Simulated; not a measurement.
# SiO2: a short molecular-dynamics run

What does SiO2 do over 20 steps of 0.5 fs under a Langevin thermostat at 900 K? The cell is a slab of 12 atoms, taken as it stands, without a relaxation.

Program: an electronic-structure code. Level of theory: DFT PBE, plane waves, PAW, scalar-relativistic, no spin polarisation. These are calculated values, not measurements.

## Step 1: The system as given

The cell holds 12 atoms (O8Si4): a = 4.888 Å, b = 4.728 Å, c = 18.773 Å, α = 90.00°, β = 90.00°, γ = 90.66°.

As a file:

```cif
data_structure
_symmetry_space_group_name_H-M 'P 1'
_symmetry_Int_Tables_number 1
_cell_length_a 4.8881
_cell_length_b 4.7284
_cell_length_c 18.7727
_cell_angle_alpha 90.000
_cell_angle_beta 90.000
_cell_angle_gamma 90.665
_cell_volume 433.86
loop_
_atom_site_label
_atom_site_type_symbol
_atom_site_fract_x
_atom_site_fract_y
_atom_site_fract_z
_atom_site_occupancy
Si1 Si 0.34698 0.36430 0.13267 1
Si2 Si 0.16774 0.87962 0.20333 1
Si3 Si 0.68434 0.70083 0.28792 1
Si4 Si 0.87187 0.13853 0.04390 1
O1 O 0.24193 0.21339 0.19788 1
O2 O 0.33212 0.73841 0.29035 1
O3 O 0.77072 0.83848 0.04263 1
O4 O 0.64161 0.28359 0.11222 1
O5 O 0.75759 0.40397 0.30722 1
O6 O 0.85216 0.78070 0.22420 1
O7 O 0.27522 0.68045 0.13050 1
O8 O 0.17937 0.23701 0.04064 1
```

## Step 2: Molecular dynamics

File input.yaml:

```yaml
crystal:
  lattice:
    - [4.888102, 0.0, 0.0]
    - [-0.054847, 4.728038, 0.0]
    - [0.0, 0.0, 18.772739]
  atoms:
    - { symbol: Si, position: [0.346979, 0.364302, 0.132667] }
    - { symbol: Si, position: [0.167743, 0.879622, 0.203327] }
    - { symbol: Si, position: [0.68434, 0.700829, 0.287922] }
    - { symbol: Si, position: [0.871875, 0.138531, 0.043896] }
    - { symbol: O, position: [0.241933, 0.213387, 0.19788] }
    - { symbol: O, position: [0.33212, 0.738409, 0.290347] }
    - { symbol: O, position: [0.770721, 0.838476, 0.042633] }
    - { symbol: O, position: [0.641608, 0.283591, 0.112223] }
    - { symbol: O, position: [0.757589, 0.403975, 0.307221] }
    - { symbol: O, position: [0.85216, 0.780695, 0.224203] }
    - { symbol: O, position: [0.275222, 0.680447, 0.1305] }
    - { symbol: O, position: [0.179369, 0.237006, 0.040636] }
kpoints:
  mp_grid: { grid: [3, 3, 1] }
magnetization:
  spin_polarized: false
scf:
  occupations: { method: fermi_dirac, width: 0.1 }
hamiltonian:
  pseudopotentials: { kind: paw }
  xc: pbe
basis:
  ecutwfc: 420
md:
  timestep: 0.5
  n_steps: 20
  ensemble: nvt_langevin
  temperature: 900.0
  initial_velocities: maxwell_boltzmann
  seed: 57561
```

On the command line:

```sh
$ dft run input.yaml --threads 2 --pin off --max-ram 2560MiB --backend cpu --events-out ev --progress --plain --runs-dir out
```

What it wrote, cut to the lines that bear on the results:

```text
Warning: md: disabling space-group detection — thermal motion breaks the input geometry's symmetry, so no spatial operation reduces the k-mesh or symmetrises the density; time reversal is kept, so that k and −k are solved as one point where they differ and the mesh holds both, and exact [...]
Warning: RAYON_NUM_THREADS=2 ignored (pool sized by the plan → 2); use --threads N
[...]
Pseudopotentials: kind: paw
Pseudopotential: Si, paw, valence charge 4, recommended cutoff 420 eV (normal), Si.paw
Pseudopotential: O, paw, valence charge 6, recommended cutoff 420 eV (normal), O.paw
Functional definition: PBE
[...]
Crystal: 12 atoms, lattice volume = 433.859 Å³
Basis set: ecut = 420 eV, 8471 PW (Γ), exchange–correlation on 72×64×256 points (8 copies of the dense FFT grid, shifted against one another)
Bands: 44, of which v1, the nominal top of the filled ones, is band 32 counted from 1 (31 counted from 0)
Symmetry: 1 space group operations
k-points: 5 of 9 (time reversal used)
[...]
SCF iter   1: F=—  HF=-7084.602659 eV  |F-HF|=—  |Δ(HF+E_count)|=         —  Δρ=2.92e-3  dr2=3.23e-2  ethr=1.77e-3  ⟨swp⟩=8.0  Hψ=1252  notcnv=0  defer=13
[...]
md step     0: t =     0.00 fs  T =   825.0 K  F+E_penalty+E_count = -7084.60508631 eV  E_kin = 1.279674 eV  (9 SCF iters)
[...]
md step     5: t =     2.50 fs  T =   964.3 K  F+E_penalty+E_count = -7084.77612312 eV  E_kin = 1.495713 eV  (6 SCF iters)
[...]
md step    10: t =     5.00 fs  T =  1382.3 K  F+E_penalty+E_count = -7085.57001209 eV  E_kin = 2.144100 eV  (8 SCF iters)
[...]
md step    15: t =     7.50 fs  T =  1919.6 K  F+E_penalty+E_count = -7086.48905113 eV  E_kin = 2.977534 eV  (5 SCF iters)
[...]
md step    19: t =     9.50 fs  T =  2151.1 K  F+E_penalty+E_count = -7087.01836607 eV  E_kin = 3.336605 eV  (6 SCF iters)
[...]
md step    20: t =    10.00 fs  T =  2187.7 K  F+E_penalty+E_count = -7087.10438959 eV  E_kin = 3.393345 eV  (9 SCF iters)
SCF converged after 9 iterations
Free energy (F): -7087.104390 eV
[...]
E sigma→0 (E₀):  -7087.103853 eV
Entropy (-TS):   -0.001074 eV (-0.089 meV/atom)
Fermi energy:    -2.086525 eV
[...]
--- Forces (eV/Å), atoms counted from 1 ---
  atom   1  Si    -3.04621393    -0.65109961    -1.65723022
  atom   2  Si    -0.43395612    -0.60228161     4.23049928
  atom   3  Si     0.00306941    -3.23555027    -0.81061162
  atom   4  Si     1.29003653    -0.27199798     2.29778808
  atom   5  O      0.80036865     0.31464933    -1.54343204
  atom   6  O      0.76165636     2.20948431    -3.09959186
  atom   7  O      0.17712932    -0.14140796    -1.42278279
  atom   8  O      2.52292064     0.55717174    -0.89399819
[...]
--- MD trajectory: 20 steps, t = 0.0 → 10.0 fs ---
  final state: T = 2187.7 K   F+E_penalty+E_count = -7087.10438959 eV   E_kin = 3.393345 eV
```

Run time: 55 s. Hardware: 2 threads of Arm Neoverse V2, shared host; peak memory 0.61 GiB.

## Step 3: What the atoms did

The trajectory, every 2 steps (energies from step 0); msd is the mean square displacement from the start, the centre of mass held:

```tsv
time (fs)	T (K)	potential energy change (meV/atom)	msd O (Å²)	msd Si (Å²)
0.0	825	0.0	0.000	0.000
1.0	796	2.3	0.000	0.000
2.0	884	-6.0	0.000	0.000
3.0	1059	-24.6	0.001	0.001
4.0	1222	-50.8	0.002	0.001
5.0	1382	-80.4	0.003	0.002
6.0	1587	-112.0	0.005	0.003
7.0	1817	-142.5	0.007	0.005
8.0	1978	-170.2	0.010	0.006
9.0	2117	-192.3	0.014	0.008
10.0	2188	-208.3	0.018	0.011
```

time (fs), T (K) and a bar:
```
      0.0        825 #
      0.5        795 
      1.0        796 
      1.5        824 #
      2.0        884 ##
      2.5        964 ####
      3.0       1059 ######
      3.5       1119 #######
      4.0       1222 #########
      4.5       1292 ###########
      5.0       1382 #############
      5.5       1484 ###############
      6.0       1587 #################
      6.5       1683 ###################
      7.0       1817 ######################
      7.5       1920 ########################
      8.0       1978 #########################
      8.5       2041 ###########################
      9.0       2117 ############################
      9.5       2151 #############################
     10.0       2188 ##############################
```

## Step 4: Frames from the trajectory

Extended XYZ, with forces in eV/Å:

```xyz
12
Lattice="4.888 0.000 0.000 -0.055 4.728 0.000 0.000 0.000 18.773" Properties=species:S:1:pos:R:3:forces:R:3 pbc="T T T" time_fs=1.0 T=796 dE=0.0274
Si    1.684    1.728    2.489    0.147    0.163   -7.449
Si    0.778    4.160    3.815    0.986   -3.393    2.866
Si    3.307    3.317    5.398   -6.069   -2.131    3.648
Si    4.244    0.650    0.827   -1.345    1.805    2.961
O     1.168    1.020    3.713   -2.531   -3.579    3.686
O     1.584    3.488    5.453    1.118    2.390   -3.686
O     3.719    3.961    0.803   -0.769   -2.671   -1.388
O     3.109    1.338    2.111    4.915   -0.715   -2.096
O     3.679    1.909    5.769    0.746   -2.476    2.011
O     4.120    3.682    4.197    4.050    4.188   -5.591
O     1.311    3.223    2.456   -1.638    4.923    2.688
O     0.870    1.112    0.774    0.389    1.495    2.352
12
Lattice="4.888 0.000 0.000 -0.055 4.728 0.000 0.000 0.000 18.773" Properties=species:S:1:pos:R:3:forces:R:3 pbc="T T T" time_fs=2.5 T=964 dE=-0.1710
Si    1.695    1.737    2.482   -1.311    0.325   -6.582
Si    0.789    4.161    3.813    0.740   -3.016    3.013
Si    3.305    3.321    5.389   -5.455   -2.529    3.384
Si    4.228    0.643    0.833   -0.425    2.299    3.022
O     1.159    1.033    3.714   -2.330   -3.470    3.233
O     1.584    3.485    5.454    1.107    2.454   -3.729
O     3.715    3.955    0.806   -0.848   -2.886   -1.414
O     3.098    1.333    2.117    5.972   -1.001   -2.422
O     3.680    1.905    5.772    0.607   -1.838    1.803
O     4.123    3.674    4.173    3.709    3.958   -4.991
O     1.312    3.239    2.466   -1.358    4.370    2.397
O     0.882    1.102    0.793   -0.407    1.335    2.284
12
Lattice="4.888 0.000 0.000 -0.055 4.728 0.000 0.000 0.000 18.773" Properties=species:S:1:pos:R:3:forces:R:3 pbc="T T T" time_fs=4.0 T=1222 dE=-0.6091
Si    1.704    1.748    2.469   -2.589    0.220   -5.400
Si    0.802    4.161    3.813    0.477   -2.644    3.171
Si    3.298    3.324    5.381   -4.437   -2.881    2.649
Si    4.213    0.637    0.841    0.285    2.434    3.081
O     1.147    1.040    3.720   -1.786   -2.880    2.258
O     1.584    3.482    5.449    1.102    2.488   -3.723
O     3.709    3.945    0.805   -0.800   -2.786   -1.451
O     3.097    1.327    2.120    6.455   -1.125   -2.540
O     3.681    1.898    5.777    0.437   -1.069    1.531
O     4.132    3.671    4.144    2.884    3.494   -3.814
O     1.313    3.260    2.476   -0.956    3.539    2.031
O     0.894    1.092    0.816   -1.072    1.210    2.206
12
Lattice="4.888 0.000 0.000 -0.055 4.728 0.000 0.000 0.000 18.773" Properties=species:S:1:pos:R:3:forces:R:3 pbc="T T T" time_fs=5.0 T=1382 dE=-0.9649
Si    1.710    1.755    2.459   -3.236    0.082   -4.573
Si    0.812    4.160    3.814    0.265   -2.366    3.315
Si    3.292    3.325    5.377   -3.655   -3.067    2.034
Si    4.204    0.633    0.848    0.549    2.230    3.093
O     1.139    1.042    3.726   -1.328   -2.355    1.487
O     1.584    3.480    5.445    1.085    2.495   -3.694
O     3.705    3.935    0.804   -0.686   -2.489   -1.472
O     3.101    1.321    2.119    6.450   -1.097   -2.503
O     3.683    1.892    5.780    0.327   -0.566    1.344
O     4.138    3.673    4.121    2.218    3.126   -2.888
O     1.312    3.276    2.482   -0.619    2.830    1.712
O     0.901    1.086    0.833   -1.371    1.174    2.144
12
Lattice="4.888 0.000 0.000 -0.055 4.728 0.000 0.000 0.000 18.773" Properties=species:S:1:pos:R:3:forces:R:3 pbc="T T T" time_fs=6.0 T=1587 dE=-1.3441
Si    1.713    1.761    2.447   -3.581   -0.069   -3.852
Si    0.822    4.158    3.815    0.057   -2.059    3.481
Si    3.284    3.324    5.373   -2.826   -3.154    1.337
Si    4.196    0.630    0.856    0.767    1.980    3.084
O     1.131    1.041    3.734   -0.852   -1.782    0.739
O     1.583    3.480    5.438    1.057    2.474   -3.638
O     3.701    3.925    0.802   -0.562   -2.179   -1.494
O     3.108    1.314    2.116    6.095   -0.945   -2.355
O     3.685    1.887    5.784    0.227   -0.133    1.174
O     4.146    3.676    4.097    1.456    2.715   -1.885
O     1.310    3.294    2.488   -0.231    1.996    1.332
O     0.908    1.080    0.851   -1.608    1.155    2.077
12
Lattice="4.888 0.000 0.000 -0.055 4.728 0.000 0.000 0.000 18.773" Properties=species:S:1:pos:R:3:forces:R:3 pbc="T T T" time_fs=7.5 T=1920 dE=-1.8840
Si    1.715    1.770    2.428   -3.709   -0.248   -2.925
Si    0.834    4.154    3.820   -0.176   -1.539    3.758
Si    3.272    3.321    5.367   -1.661   -3.262    0.398
Si    4.184    0.625    0.871    0.959    1.276    2.946
O     1.117    1.037    3.746   -0.169   -0.929   -0.252
O     1.584    3.483    5.425    1.005    2.399   -3.493
O     3.695    3.907    0.794   -0.295   -1.458   -1.495
O     3.125    1.303    2.108    5.129   -0.542   -1.967
O     3.690    1.878    5.787    0.064    0.479    0.927
O     4.160    3.685    4.059    0.276    2.091   -0.475
O     1.307    3.325    2.500    0.426    0.589    0.617
O     0.915    1.074    0.880   -1.850    1.145    1.960
12
Lattice="4.888 0.000 0.000 -0.055 4.728 0.000 0.000 0.000 18.773" Properties=species:S:1:pos:R:3:forces:R:3 pbc="T T T" time_fs=9.0 T=2117 dE=-2.3082
Si    1.717    1.777    2.408   -3.371   -0.488   -2.153
Si    0.846    4.151    3.827   -0.342   -0.998    4.014
Si    3.258    3.316    5.362   -0.600   -3.299   -0.381
Si    4.173    0.620    0.889    1.143    0.419    2.636
O     1.106    1.033    3.759    0.445   -0.157   -1.079
O     1.587    3.489    5.409    0.871    2.297   -3.283
O     3.689    3.886    0.784   -0.015   -0.698   -1.470
O     3.150    1.290    2.097    3.635    0.079   -1.368
O     3.694    1.869    5.789   -0.073    0.968    0.720
O     4.174    3.698    4.022   -0.822    1.491    0.733
O     1.305    3.356    2.511    1.074   -0.756   -0.172
O     0.919    1.068    0.910   -1.946    1.143    1.803
12
Lattice="4.888 0.000 0.000 -0.055 4.728 0.000 0.000 0.000 18.773" Properties=species:S:1:pos:R:3:forces:R:3 pbc="T T T" time_fs=10.0 T=2188 dE=-2.4993
Si    1.717    1.782    2.394   -3.046   -0.651   -1.657
Si    0.853    4.149    3.833   -0.434   -0.602    4.230
Si    3.249    3.310    5.359    0.003   -3.236   -0.811
Si    4.167    0.616    0.903    1.290   -0.272    2.298
O     1.100    1.030    3.769    0.800    0.315   -1.543
O     1.590    3.494    5.396    0.762    2.209   -3.100
O     3.685    3.870    0.777    0.177   -0.141   -1.423
O     3.170    1.281    2.090    2.523    0.557   -0.894
O     3.694    1.863    5.789   -0.135    1.171    0.628
O     4.183    3.709    3.999   -1.488    1.116    1.384
O     1.305    3.376    2.521    1.494   -1.609   -0.785
O     0.920    1.065    0.930   -1.946    1.143    1.673
```

## Step 5: Summary of results

| quantity | value |
| --- | --- |
| length | 20 steps of 0.5 fs |
| temperature, first and last step | 825 and 2188 K |
| temperature, second half | mean 1850 K, from 1382 to 2188 K |
| potential energy, second half | -152 meV/atom from the start |
| mean square displacement, second half | O 0.009, Si 0.006 Å² |
| bonds among non-metal atoms formed or broken | 0 |

Against a set 900 K the second half averages 1850 K, going from 1382 to 2188 K over that half; the potential energy of that half lies 152 meV/atom under the start, and the run is not yet in equilibrium. No atom gets farther than 0.21 Å from its start, with the drift of the whole removed, against a typical spacing of 1.5 Å. 10 fs on 12 atoms is far too short and small for converged averages.
